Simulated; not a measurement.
A single layer of EuSi$_{2}$ after relaxation:

```
CELL_PARAMETERS angstrom
3.86198 0.00000 0.00000
-1.93099 3.34457 0.00000
0.00000 0.00000 30.00000
ATOMIC_POSITIONS crystal
Eu 0.00000 0.00000 0.57960
Si 0.33333 0.66667 0.50634
Si 0.66667 0.33333 0.48074
```

Computed with DFT PBE+U+D3(BJ), scalar-relativistic, plane waves, PAW. Cutoff 420 eV; k points 12×12×1 on the computed 3-atom cell (Γ-centred); Gaussian smearing, width 0.02 eV; U_eff Eu 6.00 eV on the f shells (Löwdin-orthogonalised atomic orbitals); collinear spin with starting moments 7.6 0.0 0.0 μB. The sheet is isolated along c (Coulomb cut-off).

```yaml
Band_gap_on_the_sampled_k_points: none (metal or semimetal)
Work_function: 2.92 eV (top face), 4.68 eV (bottom face)
Moment: 7.00 μB per cell
Bader_charges_e: Eu1 0.63, Si2 -0.58, Si3 -0.05
```

The state reached may not be the lowest one. Spin-orbit coupling is left out, which matters for the bands of heavy elements. The smearing is narrow for a metal on this mesh. The sheet is a generated trial structure of the MX2ene type, which may not exist.

Run time: the PBE+U+D3(BJ) single point behind this (3 atoms in its input) took 70 s on 4 threads of Intel Xeon Platinum 8259CL (Skylake/Cascade Lake), with a peak memory of 1.4 GiB. The host was shared, and the program was a development build.
